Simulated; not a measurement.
All numbers below come from DFT PBE, scalar-relativistic, plane waves, PAW. Settings: cutoff 420 eV, Γ-centred meshes spaced at most about 0.3 Å⁻¹, and about 0.25 Å⁻¹ or finer for metals (2π included), Gaussian smearing. No spin polarisation.

These are static total energies at zero pressure.

Two relaxed structures of LiLu:

A.

```
CELL_PARAMETERS angstrom
0.00000 2.94569 2.94569
2.94569 0.00000 2.94569
2.94569 2.94569 0.00000
ATOMIC_POSITIONS crystal
Li 0.50000 0.50000 0.50000
Lu 0.00000 0.00000 0.00000
```

B.

```
CELL_PARAMETERS angstrom
3.62672 0.00000 0.00000
0.00000 3.62672 0.00000
0.00000 0.00000 3.62672
ATOMIC_POSITIONS crystal
Li 0.50000 0.50000 0.50000
Lu 0.00000 0.00000 0.00000
```

Problem. Which is lower in energy, and by how much?

Solution. B is lower, by 0.37 eV/atom. A has the rock salt type, space group Fm-3m (No. 225), 25.6 Å³/atom and no gap on its mesh; B has the caesium chloride type, space group Pm-3m (No. 221), 23.9 Å³/atom and no gap. Counting all near atoms (those within 1.25 times the shortest distance at each site; a plus sign parts nearer from farther groups), A has Li 6, Lu 6 and B has Li 8+6, Lu 8+6. The denser one is the lower, and pressure would at first widen the difference. Even the lower one lies +0.17 eV/atom against the reference forms of the elements (uncorrected), so neither is stable at this level. Both come from invented guesses.

Cells relaxed within their symmetry can be saddle points.
